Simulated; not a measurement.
# H started on an O site in corundum Al2O3, 120 atoms, charge +1

All numbers come from an electronic-structure code (PAW, plane waves, no spin–orbit coupling) at the single k point (¼, ¼, ¼) without its symmetry partners. The atoms were relaxed with PBEsol in a fixed cell; other functionals are single points on those atoms unless said otherwise. The valence top and gap of the host come from its small cell on a dense mesh, with the band extrema sought between the mesh points, lined up by the mean potential, PBEsol gap 6.03 eV, HSE06 gap 7.99 eV. The charge correction uses an assumed dielectric constant of 10.

Cell: a = 9.548 Å, b = 9.548 Å, c = 13.014 Å, α = 90.00°, β = 90.00°, γ = 120.00°.

Nearest atoms after relaxation, from the placed atom (for vacancies from the middle of the vacant sites): Al at 1.92 Å, Al at 1.92 Å, Al at 2.16 Å, Al at 2.16 Å, O at 2.57 Å, O at 2.57 Å, O at 2.62 Å, O at 2.62 Å.

Chemical potentials μ are those of reference phases of the elements at zero temperature by the same functional (the usual solids, diamond for C, grey Sn, and the molecules H2, N2, O2, F2, Cl2, Br2 and S8).

```
functional  E(defect) − E(host) − Σ nμ + q·E_VBM (eV)  monopole (eV)  alignment (eV)  formation energy at E_F = VBM (eV)  moment (μB)              wall time, shared host
    PBEsol                                       2.32           0.19           -0.09                                2.42  0 (no spin)  5.4 s on NVIDIA GB200 (relaxation)
     HSE06                                       1.29           0.19           -0.09                                1.39  0 (no spin)                22 s on NVIDIA GB200
```

HSE06 one-electron levels near the gap (the ten most localised at most), from the host's valence top, not corrected for the charge's images:

```
level (eV)  spin  filling  atoms sharing it  element of the atom with most weight
     -0.28  both     2.00              59.1                                spread
     -0.24  both     2.00              55.1                                spread
     -0.23  both     2.00              70.2                                spread
     -0.20  both     2.00              63.0                                spread
     -0.15  both     2.00              63.4                                spread
     -0.14  both     2.00              65.3                                spread
     -0.12  both     2.00              65.8                                spread
     -0.05  both     2.00              61.0                                spread
      8.27  both     0.00               8.3                                     H
```

All elements are taken at their own reference at once; growth conditions shift these energies, within the limits that competing phases set.

One k point and a cell of this size can leave errors of several tenths of an eV in such numbers.
